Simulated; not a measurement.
# Charge transition levels of Be started on an Al site in zincblende AlN

Supercell of 64 atoms (a = 8.755 Å, b = 8.755 Å, c = 8.755 Å, α = 90.00°, β = 90.00°, γ = 90.00°), the single k point (¼, ¼, ¼), the program with PAW and plane waves. Each charge state was relaxed with PBEsol; where several starts ran, each row takes the lowest. The valence top and gap of the host come from its small cell on a dense mesh, lined up by the mean potential. Energies hold the monopole and alignment terms (assumed dielectric constant 8.5) and put the Fermi level at the host's valence top.

PBEsol (host gap 3.19 eV):

```
charge  energy less that of q = 0 (eV)  moment (μB)  nearest atoms to the placed atom or the middle of the vacant sites (Å)
     0                           0.000          1.0                                          N 1.74, N 1.75, N 1.75, N 2.25
    −1                           0.368  0 (no spin)                                          N 1.83, N 1.83, N 1.83, N 1.84
```

**Question.** Where do the PBEsol transition levels lie? A level (q/q′) is [E(q′) − E(q)]/(q − q′).

**Answer.** Among the charges computed, from the valence top: (0/−1) at 0.37 eV.

Semilocal functionals tend to spread a hole or an electron that a hybrid traps.

Beryllium on the aluminium site acts as an acceptor, with its (0/−1) level low in the gap at 0.37 eV. This is large compared with the thermal energy at room temperature, so isolated Be would release few holes.

Be brings one valence electron fewer than Al, which leaves a hole in states of mainly N 2p character, in line with the neutral moment of 1.0 μB. In that state three Be–N distances are 1.74 to 1.75 Å, while the fourth, at 2.25 Å, is at most a weak contact. This suggests that the hole sits largely on the distant nitrogen and that the small Be ion moves towards the other three. The added electron fills the hole and restores the Be–N attraction, and the four distances become nearly equal. This relaxation lowers the energy of the −1 state and so by itself makes the level shallower; it is the distortion of the neutral state that probably helps to deepen it.

The host gap of 3.19 eV is well below the known one, as expected from a semilocal functional, which lacks the derivative discontinuity. Compensation by interstitial Be remains untested.

Wall time of the runs, where recorded: PBEsol single point (5 runs), 0.6 to 13 s each on 7 to 8 threads, plus one NVIDIA GB300 GPU for one of the runs; PBEsol relaxation (2 runs, 64 atoms), 3.3 to 8.4 s each on one NVIDIA GB200 GPU, with 8 threads. They ran on 7 to 8 threads of Arm Neoverse V2 (where recorded), plus one NVIDIA GB200 or GB300 GPU for 3 of the runs. The times give a sense of scale, and aren't a controlled comparison. Some machines were shared with other jobs. The program was a development build.
